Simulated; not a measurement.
# Energy ranking of CdTe5 structures

Method: DFT PBE, scalar-relativistic, plane waves, PAW. All cells share a 420 eV cutoff and Γ-centred k meshes spaced at most about 0.3 Å⁻¹ (about 0.25 or finer for metals, 2π included). No spin polarisation.

The zero of energy is the elements' standard structures at the same level; no fitted shifts are applied.

All energies are static (0 K, no zero-point motion). Larger cells and other orderings weren't all tried, so the list isn't exhaustive. These runs have no spin–orbit coupling, which can matter for Te. The reference form of Te is held partly by dispersion forces, which this level lacks.

Invented guesses were relaxed alike, and ends that match in structure were merged. ΔE counts from the first row. Coordination counts Te atoms around Cd (those within 1.25 times the shortest such distance or 1.15 times the sum of covalent radii, 1.27 where that leaves under three; the shortest distance is added where it exceeds 1.18 times the sum of covalent radii). The ends were matched against large subsets of the Crystallography Open Database and the Materials Project, so a missing match doesn't prove that a structure is unreported.

```csv
#,reached from,type and space group,atoms,Å³/atom,coordination,ΔE (meV/atom),gap on mesh (eV),in databases
1,MgGa5 type (R32),R32 (No. 155),6,32.0,Cd 6,0,0.00,no match
2,MgAg5 type (P-62m),P-62m (No. 189),6,31.1,Cd 6,50,0.00,no match
3,random cell,P6/mmm (No. 191),6,38.6,Cd 6 from 4.0 Å,176,0.00,no match
4,GdRh5 type (P6/mmm),"CaCu5, P6/mmm (No. 191)",6,34.5,Cd 18 from 4.0 Å,258,0.00,no match
5,DyCu5 type (F-43m),F-43m (No. 216),6,30.7,Cd 16 from 3.7 Å,378,0.00,no match
```

The lowest: Space group R32 (No. 155), trigonal, a = 7.311 Å, c = 12.456 Å. Around Cd lie 6 Te at 3.12 Å; Te on a site of symmetry 2 has 2 Te at 3.06 Å, 2 Cd at 3.12 Å and 2 Te at 3.44 Å; Te on a site of symmetry 3 is surrounded by 3 Te at 3.06 Å and 3 Te at 3.44 Å. Its energy over the elements is +0.07 eV/atom. The separate elements lie lower, so it is unstable against them. An observed structure of this formula, if there is one, may be missing.

```cif
data_structure
_symmetry_space_group_name_H-M 'P 1'
_symmetry_Int_Tables_number 1
_cell_length_a 5.9208
_cell_length_b 5.9208
_cell_length_c 5.9208
_cell_angle_alpha 76.251
_cell_angle_beta 76.251
_cell_angle_gamma 76.251
_cell_volume 192.19
loop_
_atom_site_label
_atom_site_type_symbol
_atom_site_fract_x
_atom_site_fract_y
_atom_site_fract_z
_atom_site_occupancy
Cd1 Cd 0.50000 0.50000 0.50000 1
Te1 Te 0.00000 0.63317 0.36683 1
Te2 Te 0.82678 0.82678 0.82678 1
Te3 Te 0.63317 0.36683 0.00000 1
Te4 Te 0.36683 0.00000 0.63317 1
Te5 Te 0.17322 0.17322 0.17322 1
```

The second: Space group P-62m (No. 189), hexagonal, a = 7.163 Å, c = 4.199 Å. Around Cd lie 6 Te at 3.14 Å; around Te on a site of symmetry -6 lie 6 Te at 3.20 Å; around Te on a site of symmetry m2m lie 2 Cd at 3.14 Å and 4 Te at 3.20 Å. Counting Te atoms around Cd, the first and the second both have Cd 6. Cells relaxed within their symmetry can be saddle points. Some candidate types were left out of the draw beforehand, so a known form may be missing.
